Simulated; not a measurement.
The elements of this relaxed trial crystal are hidden behind letters.

```
lattice vectors (Å)
   6.3202    0.0000    0.0000
   0.0000    6.3202    0.0000
   0.0000    0.0000    6.3202
fractional positions
X 0.5000 0.0000 0.5000
X 0.0000 0.5000 0.5000
X 0.5000 0.5000 0.0000
Z 0.0000 0.0000 0.0000
Q 0.5000 0.5000 0.5000
Q 0.0000 0.5000 0.0000
Q 0.5000 0.0000 0.0000
Q 0.0000 0.0000 0.5000
```

All numbers below come from an electronic-structure code, DFT PBE, scalar-relativistic, plane waves, PAW. Settings of the last relaxation (8-atom cell): 420 eV, 6×6×6 k points, Gaussian smearing of 0.01 eV, no spin polarisation.

| Item | Value |
| --- | --- |
| Space group | Pm-3m (No. 221) |
| Conventional cell | a = 6.320 Å |
| Volume per atom | 31.56 Å³ |
| Density | 6.18 g/cm³ |
| Formation energy | −0.212 eV/atom |
| Gap on the 6×6×6 mesh of the 8-atom cell | 0.19 eV |

Energies are uncorrected and count from the elements' standard states at the same level.

Problem. X is a p-block element of period 5, Z is a p-block element of period 4 and Q is a p-block element of period 5. Which elements are they?

Solution. X = Sn, Z = Ge, Q = Te, so the formula is Sn3GeTe4. Density times volume gives a mean mass of 6.18 × 31.56/1.6605 = 117.5 u per atom, and this set has 117.4 u. Around Sn lie 6 Te at 3.16 Å; around Ge lie 6 Te at 3.16 Å; Te on a site of symmetry m-3m is surrounded by 6 Sn at 3.16 Å; 1 more site not described. Other sets within the hints have nearly the same mass, so mass alone doesn't settle it; this one was computed.

Spin–orbit coupling, which can matter for Te, is left out. Kohn–Sham gaps at this level usually fall short of measured ones. The missing spin–orbit coupling can work the other way here. A later test with randomly moved atoms led to a structure 16 meV/atom lower, so this end is a saddle point or a shallow minimum.

Wall-clock times with 8 atoms in the input, where recorded: PBE single point, 1.9 s; PBE cell relaxation, 8.6 s. They ran on 4 threads of Intel Xeon 6975P-C (Granite Rapids). Launch command: `dft run input.yaml --threads 4 --pin off --max-ram 8192MiB --backend cpu --events-out ev --progress --plain --runs-dir out`. The times give a sense of scale, and aren't a controlled comparison. The hosts were shared, and the program was a development build.
